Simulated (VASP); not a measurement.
# C₂H₃F₃: harmonic vibrations of a molecule, by functional

C₂H₃F₃, molecule in box, 8 atoms in the cell.

| Functional | Zero-point energy (eV) | Vibrational entropy at 298 K (meV/K) | Displaced cells | Ionic steps, all stages | Electronic steps, all stages |
|---|---|---|---|---|---|
| RPBE | 1.370 | 0.294 | 48 | 64 | 1252 |
| PBE | 1.375 | 0.291 | 48 | 65 | 1252 |

## Input of the first row

INCAR.step1:
```
SYSTEM = H3C2F3
PREC = Accurate
ENCUT = 400
EDIFF = 1E-8
ISMEAR = 0
SIGMA = 0.01
ISYM = 0
LREAL = .FALSE.
LASPH = .TRUE.
NELM = 100
ALGO = Normal
LWAVE = .FALSE.
LCHARG = .FALSE.
GGA = RP
IBRION = 2
NSW = 60
ISIF = 2
EDIFFG = -0.002
POTIM = 0.5
```

INCAR.step2, as INCAR.step1 but for:
```
- IBRION = 2
- NSW = 60
- ISIF = 2
- EDIFFG = -0.002
- POTIM = 0.5
+ IBRION = 5
+ NFREE = 2
+ POTIM = 0.015
+ NSW = 1
```

KPOINTS:
```
k-points
0
Gamma
  1 1 1
```

POSCAR.step1:
```
H3C2F3
1.0
   13.0000000000      0.0000000000      0.0000000000
    0.0000000000     12.0000000000      0.0000000000
    0.0000000000      0.0000000000     13.0000000000
C F H
2 3 3
Direct
    0.4467307700      0.4813875000      0.5463000000
    0.5369615400      0.5023375000      0.4774384600
    0.6242846200      0.4613458300      0.5172538500
    0.5244692300      0.4549958300      0.3848230800
    0.5520846200      0.6115375000      0.4615769200
    0.4601000000      0.5211625000      0.6204076900
    0.4373000000      0.3919625000      0.5570461500
    0.3777153800      0.5159375000      0.5111076900
```

Commands (each step's output is kept before the next begins):
```
cat potpaw_PBE.64/C/POTCAR potpaw_PBE.64/F/POTCAR potpaw_PBE.64/H/POTCAR > POTCAR
cp INCAR.step1 INCAR
cp POSCAR.step1 POSCAR
mpirun -np 8 vasp_gam > vasp.out
cp CONTCAR POSCAR
cp INCAR.step2 INCAR
mpirun -np 8 vasp_gam > vasp.out
```

Changes of the last row against the first:
```
(step 1)
- GGA = RP
- NSW = 60
- EDIFFG = -0.002
+ NSW = 150
+ EDIFFG = -0.005
(step 2)
- GGA = RP
```

VASP 6.6.1 took 1428 s on 8 cores (AMD EPYC 7R43 (Zen 3)), a shared host.
